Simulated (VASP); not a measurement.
# MgTe in VASP: one cell, several levels of theory

MgTe (rocksalt), under -1.5 % strain along [111] alone is computed at one geometry. Runs: PBE, r2SCAN. The results are then set beside those of the unnamed code for the same cell. This is a trial cell built on a prototype, not taken from a measured structure, and it needn't be the compound's ground state.

Code: VASP 6.6.1. PAW datasets, plane waves. (Calculated; spin-unpolarised; the phase may be known or hypothetical.)

## 1. Starting point

The cell comes from an earlier relaxation with r2SCAN in another program, then strained, with the atoms relaxed again.

It is trigonal, R-3m (No. 166); conventional cell a = 4.208 Å, c = 10.152 Å, 25.95 Å³ an atom. Near Mg stand 6 Te at 2.96 Å; near Te stand 6 Mg at 2.96 Å.

As a file:

```cif
data_structure
_symmetry_space_group_name_H-M 'R-3m:H'
_symmetry_Int_Tables_number 166
_cell_length_a 4.2079
_cell_length_b 4.2079
_cell_length_c 10.1525
_cell_angle_alpha 90.000
_cell_angle_beta 90.000
_cell_angle_gamma 120.000
_cell_volume 155.68
loop_
_atom_site_label
_atom_site_type_symbol
_atom_site_symmetry_multiplicity
_atom_site_Wyckoff_symbol
_atom_site_fract_x
_atom_site_fract_y
_atom_site_fract_z
_atom_site_occupancy
Mg1 Mg 3 a 0.00000 0.00000 0.00000 1
Te1 Te 3 b 0.33333 0.66667 0.16667 1
```

## 2. PBE at this geometry

INCAR reads:

```
ENCUT = 520.000000
SIGMA = 0.020000
EDIFF = 1.00e-07
GGA = PE
PREC = Accurate
IBRION = -1
ISIF = 2
ISMEAR = -1
NBANDS = 11
NELM = 120
NSW = 0
LASPH = .TRUE.
LCHARG = .FALSE.
LWAVE = .FALSE.
LREAL = .FALSE.
```

KPOINTS reads:

```
KPOINTS created by Atomic Simulation Environment
0
Gamma
8 8 8
0 0 0
```

KPOINTS_OPT reads:

```
special points
7
Reciprocal
0.0000000000 0.0000000000 0.0000000000 1
0.5000000000 0.0000000000 0.5000000000 1
0.6250000000 0.2500000000 0.6250000000 1
0.3750000000 0.3750000000 0.7500000000 1
0.5000000000 0.5000000000 0.5000000000 1
0.5000000000 0.2500000000 0.7500000000 1
0.0000000000 0.5000000000 0.5000000000 1
```

POSCAR reads:

```
Mg Te
 1.0000000000000000
    -0.0297540428000000    2.9456502359000001    2.9456502359000001
     2.9456502359000001   -0.0297540428000000    2.9456502359000001
     2.9456502359000001    2.9456502359000001   -0.0297540428000000
 Mg  Te
   1   1
Cartesian
  0.0000000000000000  0.0000000000000000  0.0000000000000000
  2.9307732145000003  2.9307732145000003  2.9307732145000003
```

The run uses the recommended PBE PAW datasets (8 valence electrons a neutral cell).

Started as:

```bash
mpirun -np 1 vasp_std
```

Printed to the terminal (iteration lines stand in OSZICAR):

```text
POSCAR found type information on POSCAR MgTe
 POSCAR found :  2 types and       2 ions
 LDA part: xc-table for (Slater+PW92), standard interpolation
 POSCAR, INCAR and KPOINTS ok, starting setup
 FFT: planning ... GRIDC
 FFT: planning ... GRID_SOFT
 FFT: planning ... GRID
 WAVECAR not read
 entering main loop
 Start KPOINTS_OPT (optional k-point list driver)
k-point batch [1-7\7]
```

OSZICAR:

```text
N       E                     dE             d eps       ncg     rms          rms(c)
DAV:   1     0.207106417224E+02    0.20711E+02   -0.30848E+03  1446   0.559E+02
DAV:   2    -0.504008105468E+01   -0.25751E+02   -0.24474E+02  1719   0.818E+01
DAV:   3    -0.645490116779E+01   -0.14148E+01   -0.14082E+01  1798   0.202E+01
DAV:   4    -0.646981026798E+01   -0.14909E-01   -0.14908E-01  1624   0.240E+00
DAV:   5    -0.647007914511E+01   -0.26888E-03   -0.26888E-03  1726   0.325E-01    0.329E+00
DAV:   6    -0.630549470449E+01    0.16458E+00   -0.23449E-01  1538   0.173E+00    0.218E+00
DAV:   7    -0.626801875693E+01    0.37476E-01   -0.18016E-01  1592   0.159E+00    0.872E-01
DAV:   8    -0.626740226348E+01    0.61649E-03   -0.84309E-03  1556   0.453E-01    0.189E-01
DAV:   9    -0.626742523487E+01   -0.22971E-04   -0.26249E-04  1707   0.978E-02    0.709E-02
DAV:  10    -0.626742827436E+01   -0.30395E-05   -0.21566E-05  1601   0.237E-02    0.141E-02
DAV:  11    -0.626742936301E+01   -0.10886E-05   -0.38933E-06  1674   0.105E-02    0.136E-02
DAV:  12    -0.626742873325E+01    0.62976E-06   -0.12617E-07  1630   0.213E-03    0.374E-03
DAV:  13    -0.626742865356E+01    0.79687E-07   -0.20040E-07  1132   0.162E-03
   1 F= -.62674287E+01 E0= -.62674284E+01  d E =-.551943E-06
       N       E                     dE             ncg
DAV:   1     0.661072124828E+03   -0.13167E+04      154
DAV:   2     0.502176130936E+03   -0.15890E+03      212
DAV:   3     0.496501864956E+03   -0.56743E+01      195
DAV:   4     0.496450839147E+03   -0.51026E-01      184
DAV:   5     0.496449841548E+03   -0.99760E-03      194
DAV:   6     0.496449818368E+03   -0.23180E-04      192
DAV:   7     0.496449817632E+03   -0.73644E-06      200
DAV:   8     0.496449817607E+03   -0.24250E-07      157
```

The lines after F= are the extra pass for the points of KPOINTS_OPT, at fixed density; their E is not a total energy.

From OUTCAR:

```text
k-points           NKPTS =     65   k-points in BZ     NKDIM =     65   number of bands    NBANDS=     11

   NELECT =       8.0000    total number of electrons

   dimension x,y,z NGX =    32 NGY =   32 NGZ =   32
   dimension x,y,z NGXF=    64 NGYF=   64 NGZF=   64

  energy-cutoff  :      520.00
  volume of cell :       51.89
      direct lattice vectors                 reciprocal lattice vectors
    -0.029754043  2.945650236  2.945650236    -0.167191374  0.168897408  0.168897408
     2.945650236 -0.029754043  2.945650236     0.168897408 -0.167191374  0.168897408
     2.945650236  2.945650236 -0.029754043     0.168897408  0.168897408 -0.167191374

 k-points in reciprocal lattice and weights: KPOINTS created by Atomic Simulation Env
   0.00000000  0.00000000  0.00000000       0.002
   0.12500000  0.00000000 -0.00000000       0.012
   0.25000000  0.00000000 -0.00000000       0.012
   0.37500000 -0.00000000 -0.00000000       0.012
   0.50000000  0.00000000 -0.00000000       0.006
   0.12500000  0.12500000 -0.00000000       0.012
   0.25000000  0.12500000 -0.00000000       0.023
   0.37500000  0.12500000 -0.00000000       0.023
[... 57 more k-points ...]

 E-fermi :   4.9480

 k-point     1 :       0.0000    0.0000    0.0000
  band No.  band energies     occupation
      1      -6.8035      2.00000
      2       4.6396      2.00000
      3       4.6396      2.00000
      4       4.7871      1.99936
      5       6.9501      0.00000
      6      10.6076      0.00000
      7      10.6076      0.00000
      8      10.8276      0.00000
      9      12.9254      0.00000
     10      12.9254      0.00000
     11      13.0757      0.00000

 k-point     2 :       0.1250    0.0000   -0.0000
  band No.  band energies     occupation
      1      -6.6727      2.00000
      2       3.4347      2.00000
      3       4.5530      2.00000
      4       4.6745      2.00000
      5       7.8363      0.00000
      6      10.4914      0.00000
      7      10.7914      0.00000
      8      10.9439      0.00000
      9      11.6298      0.00000
     10      11.7257      0.00000
     11      12.6857      0.00000

 k-point     3 :       0.2500    0.0000   -0.0000
  band No.  band energies     occupation
      1      -6.3159      2.00000
      2       1.6757      2.00000
      3       4.3687      2.00000
      4       4.4672      2.00000
      5       8.1812      0.00000
      6      10.0494      0.00000
      7      10.1304      0.00000
      8      11.2285      0.00000
      9      12.1812      0.00000
     10      12.3005      0.00000
     11      12.5409      0.00000

 k-point     4 :       0.3750   -0.0000   -0.0000
  band No.  band energies     occupation
      1      -5.8728      2.00000
      2       0.3015      2.00000
      3       4.2115      2.00000
      4       4.2901      2.00000
      5       7.9961      0.00000
      6       9.3540      0.00000
      7       9.4527      0.00000
      8      11.0492      0.00000
      9      13.6415      0.00000
     10      13.9244      0.00000
     11      14.2254      0.00000

 k-point     5 :       0.5000    0.0000   -0.0000
  band No.  band energies     occupation
      1      -5.6485      2.00000
      2      -0.2436      2.00000
      3       4.1527      2.00000
      4       4.2235      2.00000
      5       7.9081      0.00000
      6       9.1129      0.00000
      7       9.2199      0.00000
      8      10.8449      0.00000
      9      15.0111      0.00000
     10      15.6978      0.00000
     11      16.0074      0.00000

 k-point     6 :       0.1250    0.1250   -0.0000
  band No.  band energies     occupation
      1      -6.6279      2.00000
      2       3.5478      2.00000
      3       4.2513      2.00000
      4       4.3601      2.00000
      5       8.2353      0.00000
      6       9.8120      0.00000
      7      10.3347      0.00000
      8      11.3017      0.00000
      9      11.4214      0.00000
     10      13.1361      0.00000
     11      13.4960      0.00000

 k-point     7 :       0.2500    0.1250   -0.0000
  band No.  band energies     occupation
      1      -6.3452      2.00000
      2       2.1880      2.00000
      3       4.0349      2.00000
      4       4.1087      2.00000
      5       8.4736      0.00000
      6       9.5431      0.00000
      7       9.9109      0.00000
      8      11.2991      0.00000
      9      12.2887      0.00000
     10      13.2368      0.00000
     11      13.3788      0.00000

[... the tables of k-points 8 to 65 left out ...]

  Total        0.4163524      0.4163524      0.4163524      0.0995354      0.0995354      0.0995354
  in kB       12.8548631     12.8548631     12.8548631      3.0731501      3.0731501      3.0731501
  external PRESSURE =      12.8548631 kB  Pullay stress =       0.0000000 kB

 POSITION                                       TOTAL-FORCE (eV/Angst)
 -----------------------------------------------------------------------------------
      0.00000      0.00000      0.00000         0.000000      0.000000      0.000000
      2.93077      2.93077      2.93077        -0.000000     -0.000000     -0.000000
 -----------------------------------------------------------------------------------
    total drift:                               -0.000000     -0.000000      0.000000

  FREE ENERGIE OF THE ION-ELECTRON SYSTEM (eV)
  ---------------------------------------------------
  free  energy   TOTEN  =        -6.2674286536 eV

  energy  without entropy=       -6.2674281016  energy(sigma->0) =       -6.26742838
```

Hardware: 1 MPI rank of Intel Xeon Platinum 8488C, shared host.

The levels at the points of KPOINTS_OPT are read from vasprun.xml.

Near the gap, in eV above the top of the last filled band v; c is the band after it:

| point | v−1 | v | c | c+1 |
| --- | --- | --- | --- | --- |
| Γ | -0.15 | 0.00 | 2.16 | 5.82 |
| X | -2.01 | -1.89 | 0.34 | 2.96 |
| U | -3.51 | -1.63 | 1.59 | 5.20 |
| K | -3.51 | -1.63 | 1.59 | 5.20 |
| L | -0.69 | -0.69 | 3.00 | 4.25 |
| W | -3.38 | -2.88 | 3.19 | 5.19 |

Gap with PBE: 0.34 eV, valence top at Γ, conduction bottom at X. Least direct gap: 2.16 eV. The pressure is 1.29 GPa; the forces vanish within 0.01 eV/Å.

## 3. Single point with r2SCAN

INCAR reads:

```
ENCUT = 520.000000
SIGMA = 0.010000
EDIFF = 1.00e-07
ALGO = Normal
METAGGA = R2SCAN
PREC = Accurate
IBRION = -1
ISIF = 2
ISMEAR = 0
NBANDS = 11
NELM = 120
NSW = 0
LASPH = .TRUE.
LCHARG = .FALSE.
LWAVE = .FALSE.
LREAL = .FALSE.
```

KPOINTS is that of step 2.

KPOINTS_OPT is that of step 2.

POSCAR is that of step 2.

Started as:

```bash
mpirun -np 1 vasp_std
```

Standard output, without the iteration lines:

```text
POSCAR found type information on POSCAR MgTe
 POSCAR found :  2 types and       2 ions
 -----------------------------------------------------------------------------
|                                                                             |
|                                                                             |
|     You enforced a specific xc type in the INCAR file but a different       |
|     I HOPE YOU KNOW WHAT YOU ARE DOING!                                     |
|                                                                             |
 -----------------------------------------------------------------------------

 LDA part: xc-table for (None), standard interpolation
 POSCAR, INCAR and KPOINTS ok, starting setup
 FFT: planning ... GRIDC
 FFT: planning ... GRID_SOFT
 FFT: planning ... GRID
 WAVECAR not read
 entering main loop
 Start KPOINTS_OPT (optional k-point list driver)
k-point batch [1-7\7]
```

OSZICAR:

```text
N       E                     dE             d eps       ncg     rms          rms(c)
DAV:   1    -0.424578505329E+01   -0.42458E+01   -0.31870E+03  1446   0.578E+02
DAV:   2    -0.311122153466E+02   -0.26866E+02   -0.25482E+02  1730   0.855E+01
DAV:   3    -0.325718508471E+02   -0.14596E+01   -0.14519E+01  1795   0.209E+01
DAV:   4    -0.325857078343E+02   -0.13857E-01   -0.13856E-01  1627   0.238E+00
DAV:   5    -0.325859316507E+02   -0.22382E-03   -0.22382E-03  1723   0.311E-01    0.365E+00
DAV:   6    -0.315256348098E+02    0.10603E+01   -0.45958E-01  1506   0.358E+00    0.310E+00
DAV:   7    -0.315256199869E+02    0.14823E-04   -0.19181E-01  1588   0.209E+00    0.139E+00
DAV:   8    -0.315271737618E+02   -0.15538E-02   -0.51562E-03  1650   0.484E-01    0.364E-01
DAV:   9    -0.315271465785E+02    0.27183E-04   -0.59667E-04  1698   0.151E-01    0.139E-01
DAV:  10    -0.315271632242E+02   -0.16646E-04   -0.16371E-05  1577   0.324E-02    0.611E-02
DAV:  11    -0.315271704204E+02   -0.71963E-05   -0.88834E-06  1603   0.161E-02    0.804E-03
DAV:  12    -0.315271693101E+02    0.11103E-05   -0.43014E-07  1613   0.392E-03    0.473E-03
DAV:  13    -0.315271692589E+02    0.51221E-07   -0.20975E-08   874   0.868E-04
   1 F= -.31527169E+02 E0= -.31527169E+02  d E =-.252573E-36
       N       E                     dE             ncg
DAV:   1     0.655744185791E+03   -0.13221E+04      154
DAV:   2     0.486140943176E+03   -0.16960E+03      204
DAV:   3     0.480106533210E+03   -0.60344E+01      203
DAV:   4     0.480060243140E+03   -0.46290E-01      200
DAV:   5     0.480059471490E+03   -0.77165E-03      194
DAV:   6     0.480059449196E+03   -0.22294E-04      195
DAV:   7     0.480059448433E+03   -0.76310E-06      194
DAV:   8     0.480059448407E+03   -0.25349E-07      166
```

Parts of OUTCAR:

```text
k-points           NKPTS =     65   k-points in BZ     NKDIM =     65   number of bands    NBANDS=     11

   NELECT =       8.0000    total number of electrons

   dimension x,y,z NGX =    32 NGY =   32 NGZ =   32
   dimension x,y,z NGXF=    64 NGYF=   64 NGZF=   64

  energy-cutoff  :      520.00
  volume of cell :       51.89
      direct lattice vectors                 reciprocal lattice vectors
    -0.029754043  2.945650236  2.945650236    -0.167191374  0.168897408  0.168897408
     2.945650236 -0.029754043  2.945650236     0.168897408 -0.167191374  0.168897408
     2.945650236  2.945650236 -0.029754043     0.168897408  0.168897408 -0.167191374

 k-points in reciprocal lattice and weights: KPOINTS created by Atomic Simulation Env
   0.00000000  0.00000000  0.00000000       0.002
   0.12500000  0.00000000 -0.00000000       0.012
   0.25000000  0.00000000 -0.00000000       0.012
   0.37500000 -0.00000000 -0.00000000       0.012
   0.50000000  0.00000000 -0.00000000       0.006
   0.12500000  0.12500000 -0.00000000       0.012
   0.25000000  0.12500000 -0.00000000       0.023
   0.37500000  0.12500000 -0.00000000       0.023
[... 57 more k-points ...]

 E-fermi :   4.6931

 k-point     1 :       0.0000    0.0000    0.0000
  band No.  band energies     occupation
      1      -7.3648      2.00000
      2       4.4528      2.00000
      3       4.4528      2.00000
      4       4.6077      2.00000
      5       7.6473      0.00000
      6      10.9302      0.00000
      7      10.9302      0.00000
      8      11.1557      0.00000
      9      13.2117      0.00000
     10      13.2117      0.00000
     11      13.7383      0.00000

 k-point     2 :       0.1250    0.0000   -0.0000
  band No.  band energies     occupation
      1      -7.2274      2.00000
      2       3.3157      2.00000
      3       4.3618      2.00000
      4       4.4896      2.00000
      5       8.4499      0.00000
      6      10.8694      0.00000
      7      11.1281      0.00000
      8      11.2869      0.00000
      9      12.0216      0.00000
     10      12.1174      0.00000
     11      13.3519      0.00000

 k-point     3 :       0.2500    0.0000   -0.0000
  band No.  band energies     occupation
      1      -6.8524      2.00000
      2       1.5147      2.00000
      3       4.1665      2.00000
      4       4.2703      2.00000
      5       8.6918      0.00000
      6      10.3802      0.00000
      7      10.4645      0.00000
      8      11.8152      0.00000
      9      12.7135      0.00000
     10      12.7958      0.00000
     11      12.9826      0.00000

 k-point     4 :       0.3750   -0.0000   -0.0000
  band No.  band energies     occupation
      1      -6.3865      2.00000
      2       0.0815      2.00000
      3       3.9982      2.00000
      4       4.0814      2.00000
      5       8.4563      0.00000
      6       9.6619      0.00000
      7       9.7645      0.00000
      8      11.7134      0.00000
      9      14.3256      0.00000
     10      14.4275      0.00000
     11      14.7713      0.00000

 k-point     5 :       0.5000    0.0000   -0.0000
  band No.  band energies     occupation
      1      -6.1505      2.00000
      2      -0.4893      2.00000
      3       3.9348      2.00000
      4       4.0100      2.00000
      5       8.3554      0.00000
      6       9.4129      0.00000
      7       9.5239      0.00000
      8      11.5086      0.00000
      9      15.8469      0.00000
     10      16.4444      0.00000
     11      16.7749      0.00000

 k-point     6 :       0.1250    0.1250   -0.0000
  band No.  band energies     occupation
      1      -7.1802      2.00000
      2       3.4542      2.00000
      3       4.0585      2.00000
      4       4.1731      2.00000
      5       8.8188      0.00000
      6      10.1504      0.00000
      7      10.7411      0.00000
      8      11.6625      0.00000
      9      11.7885      0.00000
     10      13.4330      0.00000
     11      14.1658      0.00000

 k-point     7 :       0.2500    0.1250   -0.0000
  band No.  band energies     occupation
      1      -6.8828      2.00000
      2       2.0491      2.00000
      3       3.8383      2.00000
      4       3.9202      2.00000
      5       8.9183      0.00000
      6       9.9166      0.00000
      7      10.3620      0.00000
      8      11.6731      0.00000
      9      12.8002      0.00000
     10      13.6744      0.00000
     11      14.0073      0.00000

[... the tables of k-points 8 to 65 left out ...]

  Total        0.1961268      0.1961268      0.1961268      0.1125081      0.1125081      0.1125081
  in kB        6.0554070      6.0554070      6.0554070      3.4736821      3.4736821      3.4736821
  external PRESSURE =       6.0554070 kB  Pullay stress =       0.0000000 kB

 POSITION                                       TOTAL-FORCE (eV/Angst)
 -----------------------------------------------------------------------------------
      0.00000      0.00000      0.00000         0.000000     -0.000000      0.000000
      2.93077      2.93077      2.93077        -0.000000      0.000000     -0.000000
 -----------------------------------------------------------------------------------
    total drift:                               -0.000000     -0.000000      0.000000

  FREE ENERGIE OF THE ION-ELECTRON SYSTEM (eV)
  ---------------------------------------------------
  free  energy   TOTEN  =       -31.5271692589 eV

  energy  without entropy=      -31.5271692589  energy(sigma->0) =      -31.52716926
```

Hardware: 1 MPI rank of Intel Xeon Platinum 8488C, shared host.

The levels at the points of KPOINTS_OPT are read from vasprun.xml.

Band energies at the special points (eV, zero at the top of v, the last band that the electrons fill by count):

| point | v−1 | v | c | c+1 |
| --- | --- | --- | --- | --- |
| Γ | -0.15 | 0.00 | 3.04 | 6.32 |
| X | -2.07 | -1.94 | 0.86 | 3.42 |
| U | -3.53 | -1.68 | 2.09 | 5.74 |
| K | -3.53 | -1.68 | 2.09 | 5.74 |
| L | -0.73 | -0.73 | 3.61 | 4.73 |
| W | -3.45 | -2.85 | 3.67 | 5.81 |

The r2SCAN gap is 0.86 eV and indirect (Γ to X), with 2.80 eV as the least direct one. The pressure is 0.61 GPa; the forces vanish within 0.01 eV/Å.

## 4. What came out

```
 level  gap (eV)  pressure (GPa)  unnamed: gap (eV)  unnamed: pressure (GPa)
   PBE      0.34            1.29              0.36                    1.34
r2SCAN      0.86            0.61              0.90                    0.74
```

**Reading.** The gap runs from 0.34 eV (PBE) to 0.86 eV (r2SCAN). Spin-orbit coupling is left out, though the cell holds Te (Z = 52); in an element this heavy it can shift bands and gaps by tenths of an eV. At this one volume the pressure spans 0.6 GPa (r2SCAN) to 1.3 GPa (PBE): PBE wants the largest cell and r2SCAN the smallest. The two programs agree on the gap within 0.05 eV, far less than the spread between functionals. Datasets and cutoffs are each program's own. VASP's cell holds 8 valence electrons and the unnamed code's 26.

Wall-clock times with 2 atoms in the input: PBE single point, 30 s; r2SCAN single point, 82 s. They ran on one MPI rank of Intel Xeon Platinum 8488C. Each time covers all that its run computed. The machines were shared with other jobs, which can slow a run.
